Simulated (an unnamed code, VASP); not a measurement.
# SiS4 in VASP and in the unnamed code

```xyz
5
Lattice="-2.5064 2.5064 4.9076 2.5064 -2.5064 4.9076 2.5064 2.5064 -4.9076" Properties=species:S:1:pos:R:3 pbc="T T T"
Si    0.0000    0.0000    0.0000
S     0.0000    0.0000    2.3262
S     0.0000    0.0000    7.4889
S     0.0000    2.5064    0.0000
S     2.5064    0.0000    0.0000
```

Alike in both runs: task single point; functional PBE; k mesh 6 × 6 × 6; occupations gaussian, width 0.1 eV; no spin polarisation.

|  | VASP | unnamed code |
| --- | --- | --- |
| version | VASP 6.6.1 | unnamed code |
| potentials or method | VASP PAW PBE potentials, release 64 (Si, S) | scalar-relativistic, plane waves, PAW |
| plane-wave cutoff (eV) | 520 | 420 |
| valence electrons in the cell | 28 | 28 |

```tsv
	VASP	unnamed code	unnamed code less VASP
gap on the k mesh at the Fermi level (eV)	none	none	-
pressure (GPa)	-10.4	-10.3	+0.07
largest component of the traceless stress (GPa)	2.98	2.93	-0.052
rms of the force components (eV/Å)	0.639	0.633	-0.0052
```

Atom by atom the forces differ by 0.005 eV/Å (rms over components). A gap of «none» marks a metal or a gap that the smearing closes.

Caveats: forces of over 1 eV/Å show positions far from the minimum, so gaps and moduli don't describe the material at rest.
